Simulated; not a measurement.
Level of theory: DFT PBE, scalar-relativistic, plane waves, PAW. All cells share a 420 eV cutoff and Γ-centred k meshes spaced about 0.3 Å⁻¹ or finer (0.25 for metals, 2π included). No spin polarisation.

These are static total energies at zero pressure.

Two relaxed structures of Cd₃TePb₄:

A.

```
Cd Te Pb
1.0
     6.32691    0.00000    0.00000
     0.00000    6.32691    0.00000
     0.00000    0.00000    6.32691
Cd Te Pb
3 1 4
Direct
  0.00000 0.00000 0.50000
  0.00000 0.50000 0.00000
  0.50000 0.00000 0.00000
  0.50000 0.50000 0.50000
  0.00000 0.00000 0.00000
  0.50000 0.50000 0.00000
  0.50000 0.00000 0.50000
  0.00000 0.50000 0.50000
```

B.

```
Cd Te Pb
1.0
     6.14733    0.00000    0.00000
    -3.07366    5.32374    0.00000
     0.00000    0.00000    8.61691
Cd Te Pb
3 1 4
Direct
  0.50000 0.00000 0.50000
  0.00000 0.50000 0.50000
  0.50000 0.50000 0.50000
  0.00000 0.00000 0.50000
  0.33333 0.66667 0.81265
  0.66667 0.33333 0.81265
  0.66667 0.33333 0.18735
  0.33333 0.66667 0.18735
```

**Question.** Which form is favoured at zero pressure, and by what margin per atom?

**Answer.** A is lower, by 83 meV/atom. A has space group Pm-3m (No. 221), 31.7 Å³/atom and no gap on its mesh; B has space group P6/mmm (No. 191), 35.3 Å³/atom and no gap. Counting Cd or Pb atoms around Te (for each partner element, those within 1.25 times its shortest distance or 1.15 times the sum of covalent radii, where it is the nearest in units of that sum or under 1.3), A and B both have Te 6. The denser one is the lower, and pressure would at first widen the difference. Even the lower one lies +0.05 eV/atom against the reference forms of the elements (uncorrected), so neither is stable at this level. Both come from trial cells of a structure search, whose lowest cell (Fmm2, 29.6 Å³/atom) lies 52 meV/atom below the lower of the two.

These runs have no spin–orbit coupling, which can matter for Pb and Te. Cells relaxed within their symmetry can be saddle points. Some candidate types were left out of the draw beforehand, so a known form may be missing.

Time and hardware: 3 of the runs behind this (PBE cell relaxation; inputs of 8 atoms) needed 2.1 to 11 min of wall time each, on 1 to 4 threads of Intel Xeon at 2.7 GHz. Launch command of the longest: `dft run input.yaml --threads 4 --pin off --max-ram 10240MiB --backend cpu --events-out ev --progress --plain --runs-dir out`. The hosts were shared with other jobs. The program was a development build.
